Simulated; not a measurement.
## Two states of Ca2CoO3

```xyz
6
Lattice="2.3094 2.2673 -0.0257 2.3829 -2.3452 -0.0089 1.5672 0.0149 -10.4956" Properties=species:S:1:pos:R:3 pbc="T T T"
Co    4.0618   -0.1311   -5.2460
O     1.5703   -0.0288   -5.2949
O     4.5712    0.0339   -3.4687
Ca    1.7364    0.2719   -2.8236
Ca    2.1042   -0.0907   -7.4361
O     4.1823    0.0723   -6.9606
```

The numbers come from plane-wave PAW DFT: PBE, 420 eV, 6×5×2 (shifted by 0.5, 0, 0 steps) k points, fermi-dirac occupations (width 0.1 eV). Nothing was relaxed.

State A: no moments (no spin polarisation). State B: Co1 up (collinear spin).

Task: Compare the two self-consistent states.

Result: State B is lower by 58.9 meV an atom at zero smearing; in free energy at this smearing B lies -54.5 meV an atom from A.

```
state  free energy (meV/atom)  largest moment in a small sphere (μB)  net moment (μB/cell)  gap on mesh (eV)  pressure (GPa)  largest force (eV/Å)
    A                    54.5                                   0.00                  0.00             metal             3.4                  3.80
    B                     0.0                                   1.83                  2.47             metal             5.3                  3.82
```

Origin: a strained cell with displaced atoms, so it need not be a known compound. Caveats: semilocal functionals often miss the gap of such magnets; the k mesh is coarse if the cell is a metal; atoms or cell far from equilibrium; odd electron count without spin polarisation, so a magnetic state may lie lower.

Time and hardware: of two timed runs behind this (inputs of 6 atoms), the shorter took 16 s of wall time and the longer 2.1 min, on one thread (processor not recorded). The program was a development build.
